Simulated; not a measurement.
**P2O5 (C2) at 3 levels of theory**

One geometry, relaxed with PBE; plane waves with PAW potentials, scalar-relativistic. No spin polarisation. Gaps are the least over mesh and band path; pressure is positive in compression.

```yaml
crystal:
  lattice:
    - [4.15308, -2.24043, -0.00307]
    - [4.15308, 2.24043, -0.00307]
    - [-3.10320, 0.00000, 5.58350]
  atoms:
    - { symbol: P, position: [0.78529, 0.80509, 0.38550] }
    - { symbol: P, position: [0.19491, 0.21471, 0.61450] }
    - { symbol: O, position: [0.84691, 0.59066, 0.15083] }
    - { symbol: O, position: [0.40934, 0.15309, 0.84917] }
    - { symbol: O, position: [0.85178, 0.14822, 0.50000] }
    - { symbol: O, position: [0.38896, 0.97745, 0.39843] }
    - { symbol: O, position: [0.02255, 0.61104, 0.60157] }
```

```json
{"level": "PBE", "cutoff (eV)": "420", "k mesh": "6×6×4", "gap (eV)": "5.20", "pressure (GPa)": "0.0"}
{"level": "r2SCAN", "cutoff (eV)": "500", "k mesh": "6×6×4", "gap (eV)": "5.86", "pressure (GPa)": "-5.2"}
{"level": "LDA", "cutoff (eV)": "420", "k mesh": "6×6×4", "gap (eV)": "5.08", "pressure (GPa)": "-6.2"}
```

The cell holds layers, chains or molecules and no dispersion correction was added, so their binding is poorly described.

The structure comes from a generated guess; another structure or a mixture of phases may lie lower.

Wall times with 7 atoms in the input, where recorded: LDA single point, 2.8 min; PBE single point, 2.8 min; PBE cell relaxation, 3.9 min; r2SCAN single point, 4.5 min. They ran on one thread of Arm Neoverse V1. This isn't a like-for-like benchmark. The hosts were shared, and the program was a development build.
